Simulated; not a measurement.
Input

```yaml
crystal:
  lattice:
    - [3.7438579178, 0.0, 0.0]
    - [-1.8719289589, 3.242276065, 0.0]
    - [0.0, 0.0, 5.9692562988]
  atoms:
    - { symbol: Er, position: [0.3333333333, 0.6666666667, 0.25], spin: 2.308 }
    - { symbol: Er, position: [0.6666666667, 0.3333333333, 0.75], spin: 2.308 }
hamiltonian:
  xc: rpbe
  pseudopotentials:
    kind: paw
    paw:
      Er: "pseudopotentials/Er.paw"
basis:
  ecutwfc: 420
  fft_grid_basis: typed
kpoints:
  mp_grid: { grid: [13, 13, 7], shift: [0, 0, 0] }
magnetization:
  spin_polarized: true
scf:
  occupations: { method: fermi_dirac, width: 0.05 }
output:
  stress: true
```

Output

```
Warning: where this run starts from atoms, the 4f shell of Er (site 0, from 0) starts with a moment of 2.52 μB, by Hund's first rule and in the place of the 2.31 μB that the deck gives it, the electrons of either spin spread evenly over its orbitals. The first iterations hold it so, then one of them chooses the order of the orbitals in the run's own bands; that SCF has its whole band count from the start. From atoms the spins of two such shells start parallel, and a state with them opposed can lie lower; the other sense is tried behind the close alone, where the run goes by scf.lower_state_search: standard or full and nothing bars that. To start from spheres of the given moment, with no order chosen, type scf.initial_density.shell_occupations: []
Warning: where this run starts from atoms, the 4f shell of Er (site 1, from 0) starts with a moment of 2.52 μB, by Hund's first rule and in the place of the 2.31 μB that the deck gives it, the electrons of either spin spread evenly over its orbitals. The first iterations hold it so, then one of them chooses the order of the orbitals in the run's own bands; that SCF has its whole band count from the start. From atoms the spins of two such shells start parallel, and a state with them opposed can lie lower; the other sense is tried behind the close alone, where the run goes by scf.lower_state_search: standard or full and nothing bars that. To start from spheres of the given moment, with no order chosen, type scf.initial_density.shell_occupations: []
Engine: dft, x86_64-unknown-linux-gnu
Pseudopotentials: kind: paw
Pseudopotential: Er, paw, valence charge 22, recommended cutoff 420 eV (normal) 
Functional definition: RPBE
  parameter kappa = 0.804
  parameter beta = 0.06672455060314922
  exchange = rpbe_x(kappa = kappa, mu = beta*pi^2/3)
  correlation = pbe_c(beta = beta)
Crystal: 2 atoms, lattice volume = 72.459 Å³
Basis set: ecut = 420 eV, 1411 PW (Γ)
Bands: 30, of which v1, the nominal top of the filled ones, is band 22 counted from 1 (21 counted from 0)
Symmetry: 24 space group operations
Space group: P63/mmc (ITA 194), of the structure as read, at distance tolerance 4.2e-5 Å
Magnetic group: BNS 194.263 (UNI 1493), of the structure as read, at distance tolerance 4.2e-5 Å
k-points: 84 of 1183
Non-local potential: Er, projectors of the file, l = 0: 3, l = 1: 2, l = 2: 2, l = 3: 3
PAW form: soft (Blöchl's): semilocal exchange-correlation on the pseudo side does not see the compensation charge
PAW frozen core: Er, regenerated for the run's functional, and the local potential with it (the file was generated under x = pbe(κ = 0.804, μ = 0.2195149727645171), c = pbe(β = 0.06672455060314922))
PAW one-centre angular grid: Er, 590 points (default); XC on 64 Gauss nodes
Initial density: superposition of atomic densities (chi_scale 0.1, normalization cell)
Initial wavefunctions: pseudopotential atomic-orbital guess
Functional: x = rpbe, c = pbe(β = 0.06672455060314922)
iter 1 solved again at ethr=9.12e-4 eV; its pass at ethr=3.10e-3 eV (dr2=4.01e-1 eV) is discarded
SCF iter   1: F=—  HF=-24196.868007 eV  |F-HF|=—  |Δ(HF+E_count)|=         —  Δρ=7.60e-3 (↑7.60e-3 ↓7.41e-3)  dr2=1.50e-1  dr2_m=4.01e-3  M=4.837 μB ∫|m|=4.963 μB  β_m=0.30  ethr=9.12e-4  ⟨swp⟩=1.4  Hψ=25427  notcnv=0
spin=Collinear: Kerker preconditioning applied to the charge; magnetization (m = ρ↑ − ρ↓) channel mixes plain (no charge-response kernel on spin).
SCF iter   2: F=—  HF=-24196.988810 eV  |F-HF|=—  |Δ(HF+E_count)|=   1.21e-1  Δρ=5.20e-3 (↑5.20e-3 ↓4.00e-3)  dr2=6.40e-2  dr2_m=2.93e-3  M=4.775 μB ∫|m|=4.958 μB  β_m=0.49  ethr=3.41e-4  ⟨swp⟩=2.5  Hψ=9645  notcnv=0
SCF iter   3: F=—  HF=-24196.916359 eV  |F-HF|=—  |Δ(HF+E_count)|=   7.25e-2  Δρ=3.50e-3 (↑3.50e-3 ↓2.44e-3)  dr2=2.71e-2  dr2_m=1.72e-3  M=4.648 μB ∫|m|=4.985 μB  β_m=0.47  ethr=1.45e-4  ⟨swp⟩=2.4  Hψ=10060  notcnv=0  defer=53
...
SCF iter  16: F=—  HF=-24197.777452 eV  |F-HF|=—  |Δ(HF+E_count)|=   5.39e-3  Δρ=1.23e-3 (↑1.23e-3 ↓1.21e-3)  dr2=2.28e-3  dr2_m=7.03e-5  M=4.328 μB ∫|m|=5.341 μB  β_m=0.96  ethr=6.87e-6  ⟨swp⟩=3.2  Hψ=48161  notcnv=0  defer=92
SCF iter  17: F=—  HF=-24197.776123 eV  |F-HF|=—  |Δ(HF+E_count)|=         —  Δρ=1.74e-3 (↑8.58e-4 ↓1.74e-3)  dr2=3.64e-3  dr2_m=1.58e-4  M=4.321 μB ∫|m|=5.326 μB  ethr=5.19e-6  ⟨swp⟩=3.1  Hψ=49003  notcnv=0  defer=98
Mixer restart at iter 17: flushing history
SCF iter  18: F=—  HF=-24197.916745 eV  |F-HF|=—  |Δ(HF+E_count)|=         —  Δρ=4.67e-5 (↑1.02e-5 ↓4.67e-5)  dr2=6.07e-7  dr2_m=4.01e-7  M=4.394 μB ∫|m|=5.333 μB  β_m=0.96  ethr=5.82e-9  ⟨swp⟩=9.8  Hψ=86041  notcnv=0  defer=90
SCF iter  19: F=—  HF=-24197.916747 eV  |F-HF|=—  |Δ(HF+E_count)|=   1.65e-6  Δρ=2.02e-5 (↑9.50e-6 ↓2.02e-5)  dr2=1.51e-7  dr2_m=8.29e-8  M=4.393 μB ∫|m|=5.334 μB  β_m=0.98  ethr=1.38e-9  ⟨swp⟩=2.0  Hψ=40420  notcnv=0  defer=90
SCF iter  20: F=—  HF=-24197.916750 eV  |F-HF|=—  |Δ(HF+E_count)|=   2.91e-6  Δρ=3.98e-5 (↑2.20e-5 ↓3.98e-5)  dr2=1.83e-6  dr2_m=9.52e-8  M=4.392 μB ∫|m|=5.334 μB  β_m=0.40  ethr=3.43e-10  ⟨swp⟩=3.0  Hψ=44237  notcnv=0  defer=90  recentre
SCF iter  21: F=—  HF=-24197.916749 eV  |F-HF|=—  |Δ(HF+E_count)|=   1.01e-6  Δρ=1.76e-5 (↑5.87e-6 ↓1.76e-5)  dr2=6.66e-8  dr2_m=6.04e-8  M=4.393 μB ∫|m|=5.334 μB  β_m=0.23  ethr=3.43e-10  ⟨swp⟩=3.0  Hψ=43901  notcnv=0  defer=90
SCF iter  22: F=—  HF=-24197.916752 eV  |F-HF|=—  |Δ(HF+E_count)|=   3.19e-6  Δρ=1.57e-5 (↑2.42e-6 ↓1.57e-5)  dr2=2.88e-8  dr2_m=3.91e-8  M=4.392 μB ∫|m|=5.335 μB  β_m=0.91  ethr=1.51e-10  ⟨swp⟩=2.9  Hψ=37993  notcnv=0  defer=90
SCF iter  23: F=—  HF=-24197.916757 eV  |F-HF|=—  |Δ(HF+E_count)|=   5.69e-6  Δρ=1.85e-5 (↑4.14e-6 ↓1.85e-5)  dr2=1.28e-7  dr2_m=5.49e-8  M=4.390 μB ∫|m|=5.335 μB  β_m=0.95  ethr=6.55e-11  ⟨swp⟩=4.1  Hψ=55996  notcnv=0  defer=90
SCF iter  24: F=—  HF=-24197.916760 eV  |F-HF|=—  |Δ(HF+E_count)|=   2.74e-6  Δρ=1.96e-5 (↑2.65e-6 ↓1.96e-5)  dr2=9.61e-8  dr2_m=6.39e-8  M=4.392 μB ∫|m|=5.335 μB  β_m=0.69  ethr=6.55e-11  ⟨swp⟩=3.8  Hψ=54449  notcnv=0  defer=90
SCF iter  25: F=—  HF=-24197.916764 eV  |F-HF|=—  |Δ(HF+E_count)|=   4.05e-6  Δρ=2.04e-5 (↑2.12e-6 ↓2.04e-5)  dr2=6.76e-8  dr2_m=6.85e-8  M=4.391 μB ∫|m|=5.335 μB  β_m=0.32  ethr=6.55e-11  ⟨swp⟩=3.1  Hψ=44434  notcnv=0  defer=90
SCF iter  26: F=—  HF=-24197.916767 eV  |F-HF|=—  |Δ(HF+E_count)|=   2.74e-6  Δρ=1.97e-5 (↑2.80e-6 ↓1.97e-5)  dr2=7.21e-8  dr2_m=6.42e-8  M=4.391 μB ∫|m|=5.335 μB  β_m=0.08  ethr=6.55e-11  ⟨swp⟩=3.6  Hψ=48735  notcnv=0  defer=90
Step cancelled. What follows is not a result of the run: it is the report of the last solve that finished, which converged after 28 SCF iterations.
Magnetization: 5.5799 μB (24.7899 up, 19.2101 down)
Absolute magnetization: 5.5788 μB (∫|ρ↑−ρ↓|, with the PAW one-centre terms)
Spin contamination: 0.0263 ħ² per cell (⟨S²⟩ above its minimum at these occupations)
Per-site moments (μB) at R_I (Å): [(2.6402915229162813, 1.5201149744554037), (2.6402915229162813, 1.5201149744554037)]
Free energy (F): -24197.705076 eV
Harris-Foulkes:  -24197.705076 eV  (|F-HF|=1.64e-8)
Internal energy: -24197.555146 eV  (E = F + TS)
E sigma→0 (E₀):  -24197.630111 eV
Entropy (-TS):   -0.149931 eV (-74.965 meV/atom)
Fermi energy:    10.716687 eV
--- Per-component energies (eV) ---
  E_band       = -54.228007
  E_kinetic    = 746.965816
  E_local      = -9654.925120  (includes V_loc(G=0)·N_el)
  E_nonlocal   = 1355.477733
  E_hartree    = 4114.386034
  E_xc         = -387.572138
  E_vxc        = -450.977786  (∫ρ·V_xc dr)
  E_paw        = -14288.919650  (= ΣΔE_a)
  E_vpaw       = -279.554675  (= ΣTr[D̂ρ^β])
  E_aug_tail   = 0.000002  (compensation charges beyond the density's cutoff)
  E_ewald      = -6082.672975
  E_core_change = -0.294846  (= ΣΔE_core)
  E_smearing   = -0.149931  (= −TS)
  E_closure    = -0.000000  (closes the sum)
  Σ components = -24197.705076   (vs F -24197.705076, Δ=0.00e0)
--- Stress (GPa, compression-positive) ---
        0.771799       0.000000       0.000000
        0.000000       0.771799       0.000000
        0.000000       0.000000       0.709956
  P = ⅓ Tr σ = 0.7512 GPa (7.512 kbar)
End of that report.
Error: SIGTERM received: cancelled by the caller after 26 completed SCF iterations
```

The run was cut off at its time limit.

With an open f shell the SCF can settle in more than one state.

The RPBE equation of state behind this (2 atoms in its input) was stopped at its time limit after 17 min of wall time on 4 threads (processor not recorded). The program was a development build.
